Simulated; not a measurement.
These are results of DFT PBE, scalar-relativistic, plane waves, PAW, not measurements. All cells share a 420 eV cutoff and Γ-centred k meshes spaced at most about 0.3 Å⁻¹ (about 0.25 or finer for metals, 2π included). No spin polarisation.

Formation energies are uncorrected and refer to the elements' standard structures at the same level.

These are static total energies at zero pressure. The comparison covers the computed candidates alone.

A search for SrB2 gave 6 distinct relaxed structures. Coordination counts B atoms around Sr (those within 1.25 times the shortest such distance or 1.15 times the sum of covalent radii; a plus sign parts nearer from farther groups). Cells relaxed within their symmetry can be saddle points.

Question: What is the best candidate for SrB2?

Answer: The one with space group Cmmm (No. 65), reached from: a relaxed cell, shaken at random and relaxed again. It has a = 3.165 Å, b = 7.921 Å, c = 3.954 Å, 16.5 Å³/atom, no gap on the mesh. Sr is surrounded by 4 B at 2.88 Å, 8 B at 3.15 Å and 2 Sr at 3.16 Å; around B lie 2 B at 1.60 Å, 2 Sr at 2.88 Å, 4 Sr at 3.15 Å and 2 B at 3.16 Å. Its energy over the elements is −0.10 eV/atom. A negative formation energy is needed for stability but isn't enough: competing phases decide. An observed structure of this formula, if there is one, may be missing.

```
CELL_PARAMETERS angstrom
1.58233 -3.96064 0.00000
1.58233 3.96064 0.00000
0.00000 0.00000 3.95445
ATOMIC_POSITIONS crystal
Sr 0.00000 0.00000 0.00000
B 0.26397 0.73603 0.50000
B 0.73603 0.26397 0.50000
```

Question: How much higher is the P6_3/mmc structure with 16.8 Å³/atom and coordination Sr 3+8 (reached from: SiNi2 type (P6_3/mmc))?

Answer: 1.74 eV/atom. It has the Ni2In type. It has no gap on its mesh.

Question: How much higher is the F-43m structure with 16.2 Å³/atom and coordination Sr 4+6 (reached from: random cell)?

Answer: 1.27 eV/atom. Its gap on the mesh is 0.87 eV.
